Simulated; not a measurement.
What settings do to one calculation: Br started on an O site next to a La vacancy in cubic perovskite LaGaO3, 9 atoms, charge −2

unnamed code (PAW, plane waves), atoms fixed. The base input:

```yaml
crystal:
  lattice:
    - [7.729308, 0.000000, 0.000000]
    - [0.000000, 3.864654, 0.000000]
    - [0.000000, 0.000000, 3.864654]
  atoms:
    - { symbol: La, position: [0.996103, 0.980893, 0.984575] }
    - { symbol: Ga, position: [0.231031, 0.498172, 0.507245], spin: 0.667 }
    - { symbol: Ga, position: [0.746615, 0.514704, 0.467650], spin: 0.667 }
    - { symbol: O, position: [0.246147, 0.481997, 0.997508] }
    - { symbol: O, position: [0.756081, 0.481298, 0.985182] }
    - { symbol: O, position: [0.005474, 0.492500, 0.475188] }
    - { symbol: O, position: [0.240928, 0.000066, 0.519302] }
    - { symbol: O, position: [0.761262, 0.000689, 0.518450] }
    - { symbol: Br, position: [0.500243, 0.493662, 0.505586], spin: 0.667 }
kpoints:
  mp_grid: { grid: [2, 2, 2], shift: [0.5, 0.5, 0.5] }
hamiltonian:
  xc: pbesol
total_charge: -2
magnetization:
  spin_polarized: true
scf:
  occupations: { method: fermi_dirac, width: 0.01 }
output:
  forces: true
  eigenvalues: true
  populations: true
  charged_corrections: { epsilon: 27 }
```

Command:

```sh
dft run in.yaml --threads 8 --pin off --max-ram 13300MiB --runs-dir r --events-out ev --progress --plain
```

It converged in 14 iterations and 2.7 s of wall time on 8 threads of a Neoverse-V2 processor, on a host shared with other runs; peak host memory 0.55 GiB; largest force component 10.34 eV/Å. The cutoff was the default, 420 eV. The base isn't a converged reference: it has few k points, and its atoms are unrelaxed, some of them close together. Each run below changes the keys shown and caps the iterations.

| run | changed | ending | iterations | free energy less the base (meV per atom) | rms change of forces (eV/Å) | change of pressure (GPa) | wall time (s, shared host) |
| --- | --- | --- | --- | --- | --- | --- | --- |
| 1 | occupations methfessel_paxton, accuracy high, max_iter 60 | converged | 14 | 0.0 | 0.000 | – | 2.3 CPU |
| 2 | max_iter 80, k points a 1×1×2 mesh centred on Γ | converged | 14 | -10.2 | 0.708 | – | 1.2 CPU |
| 3 | xc rpbe, xc_grid 2 (2 is the default), ecutrho_ratio 6, max_iter 70 | converged | 15 | other zero | 0.142 | – | 2.4 CPU |
| 4 | dr2_threshold 1e-05, max_iter 50 | converged | 14 | 0.0 | 0.000 | – | 2.5 CPU |
| 5 | max_iter 100, total_charge -1 | converged | 21 | other zero | 0.343 | – | 2.6 CPU |
| 6 | mixing algorithm msr1, max_iter 80, total_charge -3 | converged | 19 | other zero | 0.536 | – | 2.7 CPU |

«Other zero»: another functional, charge or dispersion term moves the zero of energy, so the difference says nothing of accuracy.

**Question.** Which changes leave the result alone, and which of the same physical model moves the forces most?

**Answer.** The forces move by under 0.002 eV/Å in runs 1, 4. Run 2 (max_iter 80, k points a 1×1×2 mesh centred on Γ) moves them most among the runs with the same functional, charge and dispersion term, by 0.708 eV/Å.
